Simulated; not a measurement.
An ordered 8-atom cell of Al4Sb3P on the zincblende lattice (Pmm2), relaxed with r2SCAN. It is orthorhombic, Pmm2 (No. 25); a = 4.241 Å, b = 8.498 Å, c = 5.983 Å in the conventional setting, 26.95 Å³ an atom. Around P lie 4 Al at 2.40–2.47 Å; around Al lie 2 P at 2.47 Å and 2 Sb at 2.65 Å; around Sb lie 4 Al at 2.64–2.65 Å; around Al lie 1 P at 2.40 Å and 3 Sb at 2.65–2.70 Å; around Sb lie 4 Al at 2.65–2.70 Å; around Al lie 4 Sb at 2.64–2.65 Å.

```
CELL_PARAMETERS angstrom
4.24105 0.00000 0.00000
0.00000 8.49775 0.00000
0.00000 0.00000 5.98281
ATOMIC_POSITIONS crystal
P 0.00000 0.00000 0.99955
Al 0.50000 0.00000 0.78766
Sb 0.50000 0.76197 0.50050
Al 0.00000 0.77132 0.23599
Sb 0.00000 0.50000 0.00203
Al 0.50000 0.50000 0.73777
Sb 0.50000 0.23803 0.50050
Al 0.00000 0.22868 0.23599
```

4 runs of the program on this cell differ in the functional (and in the settings that go with it). Levels are in eV from each run's valence top; v1 is the last filled band, c1 the first empty one.

Run A, mean stress 0.0 GPa (compression positive):

| point | v5 | v3 | v1 | c1 | c2 | c3 |
| --- | --- | --- | --- | --- | --- | --- |
| Γ | -1.49 | -0.36 | -0.05 | 0.96 | 1.52 | 2.20 |
| X | -2.45 | -2.40 | -0.90 | 1.09 | 1.48 | 1.64 |
| S | -2.66 | -2.36 | -2.02 | 2.12 | 2.50 | 2.50 |
| Y | -1.78 | -1.23 | 0.00 | 1.28 | 2.20 | 2.91 |

Run B, mean stress -0.2 GPa (compression positive):

| point | v5 | v3 | v1 | c1 | c2 | c3 |
| --- | --- | --- | --- | --- | --- | --- |
| Γ | -1.59 | -0.34 | -0.05 | 1.89 | 2.49 | 3.09 |
| X | -2.60 | -2.51 | -0.96 | 2.01 | 2.40 | 2.58 |
| S | -2.80 | -2.49 | -2.12 | 3.11 | 3.49 | 3.49 |
| Y | -1.90 | -1.27 | 0.00 | 2.26 | 3.16 | 3.92 |

Run C, mean stress -0.1 GPa (compression positive):

| point | v5 | v3 | v1 | c1 | c2 | c3 |
| --- | --- | --- | --- | --- | --- | --- |
| Γ | -1.56 | -0.36 | -0.05 | 1.24 | 1.83 | 2.45 |
| X | -2.56 | -2.48 | -0.94 | 1.37 | 1.76 | 1.93 |
| S | -2.75 | -2.45 | -2.09 | 2.45 | 2.82 | 2.83 |
| Y | -1.86 | -1.25 | 0.00 | 1.60 | 2.50 | 3.25 |

Run D, mean stress +1.2 GPa (compression positive):

| point | v5 | v3 | v1 | c1 | c2 | c3 |
| --- | --- | --- | --- | --- | --- | --- |
| Γ | -1.42 | -0.34 | -0.05 | 0.66 | 1.24 | 1.71 |
| X | -2.36 | -2.28 | -0.86 | 0.83 | 1.21 | 1.36 |
| S | -2.56 | -2.26 | -1.94 | 1.84 | 2.20 | 2.21 |
| Y | -1.70 | -1.20 | 0.00 | 1.00 | 1.90 | 2.50 |

Question: Match the runs to PBE, r2SCAN, HSE06, PBE0.

Answer: A is r2SCAN, B is PBE0, C is HSE06, D is PBE. In order of the gap: PBE 0.66, r2SCAN 0.96, HSE06 1.24, PBE0 1.89 eV.

All values are calculated for a non-magnetic cell, which may be hypothetical.

No spin-orbit coupling is included; it can move band edges with weight on the heavy atoms by tenths of an eV.

The program warns that its thresholds are loose for a hybrid's stress.

The meshes of the hybrids are coarse, so their gaps aren't converged to the digits shown.

Wall time of the runs with 8 atoms in the input: r2SCAN single point, 18 s; PBE band structure, 18 s; PBE relaxation, 53 s; r2SCAN relaxation, 81 s; HSE06 single point, 2.5 min; PBE0 single point, 2.5 min. They ran on 4 threads of Arm Neoverse V2. Launch command: `dft run input.yaml --threads 4 --pin off --max-ram 6451MiB --backend cpu --events-out ev --progress --plain --runs-dir out`. The times give a sense of scale, and aren't a controlled comparison. The hosts were shared with other jobs. The program was a development build.
